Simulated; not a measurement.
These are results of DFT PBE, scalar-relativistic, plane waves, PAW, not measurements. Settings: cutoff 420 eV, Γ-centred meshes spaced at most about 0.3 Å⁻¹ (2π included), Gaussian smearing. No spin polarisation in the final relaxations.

All energies are static (0 K, no zero-point motion).

Compare these two cells of B2O3, each relaxed at this level.

1. Space group I4_1/amd (No. 141), tetragonal, a = 4.728 Å, c = 16.229 Å. Around B lie 3 O at 1.36 Å; O on a site of symmetry -4m2 has 2 B at 1.36 Å; O on a site of symmetry 2/m has 2 B at 1.36 Å.

2. Space group C2 (No. 5), monoclinic, a = 7.616 Å, b = 8.336 Å, c = 4.977 Å, β = 112.6°. B on its first site has 3 O at 1.37–1.38 Å; around B on its second site lie 3 O at 1.37–1.38 Å; around O on a site of symmetry 2 lie 2 B at 1.37 Å; O on a site of symmetry 1 has 2 B at 1.37 Å; O on a second site of symmetry 1 has 2 B at 1.37–1.38 Å; 1 more site not described.

Question: Which would you expect to be lower, and how large is the difference?

Answer: Cell 2 is lower, by 116 meV/atom. Cell 1 has space group I4_1/amd (No. 141), 18.1 Å³/atom and a gap of 4.75 eV on its mesh; cell 2 has space group C2 (No. 5), 14.6 Å³/atom and a gap of 6.10 eV. The denser one is the lower, and pressure would at first widen the difference. Both come from invented guesses. The part of the Crystallography Open Database at hand lists B2O3 in space groups No. 36, 144, 152; no cell shown has one of them.

Kohn–Sham gaps at this level usually fall short of measured ones. Cells relaxed within their symmetry can be saddle points.

Of two of the runs behind this (PBE cell relaxation; inputs of 10 atoms), the shorter needed 51 s of wall time and the longer 3.4 min, on one thread of Arm Neoverse V1 or Intel Xeon at 2.7 GHz. Launch command: `dft run input.yaml --threads 1 --pin off --max-ram 2560MiB --backend cpu --events-out ev --progress --plain --runs-dir out`. The hosts were shared, so the times are rough. The program was a development build.
